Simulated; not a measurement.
**What DFT gives for MgPd₃**

```
CELL_PARAMETERS angstrom
3.90033 0.00000 0.00000
0.00000 3.90033 0.00000
0.00000 0.00000 3.90033
ATOMIC_POSITIONS crystal
Pd 0.00000 0.50000 0.50000
Pd 0.50000 0.00000 0.50000
Pd 0.50000 0.50000 0.00000
Mg 0.00000 0.00000 0.00000
```

Single point with PBE, spin-orbit coupling. Cutoff 420 eV, PAW datasets, 7×7×7 Γ-centred k mesh, cold filling (width 0.0136 eV).

The state carries no moments; the state need not be the lowest.

Task: What does the stress say?

Result: The pressure is 7.8 GPa (compression positive), so with the atoms held at these fractions the cell would first expand.

Task: What is the formation energy?

Result: -0.45 eV an atom against the elements' usual phases (free molecules for gases, crystals otherwise, with no correction for O₂ or N₂), so it is bound against them; other compounds may still compete. Relaxing would lower it.

Task: Are the atoms at rest?

Result: The forces vanish by the symmetry of the sites.

Task: What happens at the Fermi level?

Result: It is a metal, with about 3.6 states/eV a cell as the mean within 0.25 eV of the Fermi level, mostly Pd d (81 %).

Task: Give the Bader charges.

Result: Bader charges in e: Mg +1.59, Pd -0.53. In the mean Mg gives up most and Pd takes most.

Origin: a known structure type with other elements, at an estimated volume, so it need not be a known compound.

The run behind this (4 atoms in its input) took 39 s (wall time) on 2 threads (processor not recorded). The program was a development build.
